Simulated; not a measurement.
Method: DFT PBE, scalar-relativistic, plane waves, PAW. Cutoff 420 eV, Γ-centred meshes of about 0.25 Å⁻¹ or finer for metals and 0.3 Å⁻¹ for insulators (2π included), Gaussian smearing. No spin polarisation.

These are static total energies at zero pressure.

Two forms of W2CN4 were relaxed alike.

1.

```xyz
14
Lattice="0.0000 3.9708 3.9708 3.9708 0.0000 3.9708 3.9708 3.9708 0.0000" Properties=species:S:1:pos:R:3 pbc="T T T"
W     2.9781    0.9927    2.9781
W     2.9781    2.9781    0.9927
W     0.9927    2.9781    2.9781
W     0.9927    0.9927    0.9927
C     3.9708    3.9708    3.9708
C     5.9562    5.9562    5.9562
N     4.8385    4.8385    3.1031
N     4.8385    3.1031    4.8385
N     3.1031    4.8385    4.8385
N     3.1031    3.1031    3.1031
N     5.0885    6.8239    5.0885
N     5.0885    5.0885    6.8239
N     6.8239    6.8239    6.8239
N     6.8239    5.0885    5.0885
```

2.

```xyz
7
Lattice="5.4098 0.0000 0.0000 0.0000 2.8778 0.0000 -2.2703 0.0000 5.7607" Properties=species:S:1:pos:R:3 pbc="T T T"
W     3.0823    0.0000    5.5917
W    -0.6556    1.4389    3.1452
C     0.4346    1.4389    4.8417
N     3.4650    0.0000    3.5507
N     1.7007    1.4389    5.3071
N    -0.1124    0.0000    1.8118
N    -0.7319    1.4389    5.5064
```

Task: Which is lower in energy, and by how much?

Result: Cell 1 is lower, by 100 meV/atom. Cell 1 has space group Fd-3m (No. 227), 8.9 Å³/atom and no gap on its mesh; cell 2 has space group Pm (No. 6), 12.8 Å³/atom and a gap of 0.09 eV. The shortest distance is 1.50 Å (C–N) in cell 1 and 1.34 Å (C–N) in cell 2. The denser one is the lower, and pressure would at first widen the difference. In cell 1, around W lie 6 N at 2.12 Å and 6 W at 2.81 Å; C has 4 N at 1.50 Å; N has 1 C at 1.50 Å and 3 W at 2.12 Å. In cell 2, W on its first site is surrounded by 6 N at 1.98–2.15 Å and 2 W at 2.88 Å; around C lie 2 N at 1.34–1.35 Å and 1 W at 2.02 Å; N on its first site is surrounded by 3 W at 1.97–2.08 Å; 4 more sites not described. Both come from trial cells of a structure search.

These runs have no spin–orbit coupling, which can matter for W. Kohn–Sham gaps at this level usually fall short of measured ones. Small gaps are read on the mesh alone, and bands can cross between its points. Cells relaxed within their symmetry can be saddle points.

Wall time of the runs, where recorded: PBE cell relaxation (2 runs, 7 to 14 atoms), 75 s to 8 min each on one thread; PBE phonon run, 5 min on 3 threads. They ran on AMD EPYC 7R43 (Zen 3). Launch command of the longest: `dft run input.yaml --threads 1 --pin off --max-ram 2560MiB --backend cpu --events-out ev --progress --plain --runs-dir out`. The times give a sense of scale, and aren't a controlled comparison. The hosts were shared, so the times are rough. The program was a development build.
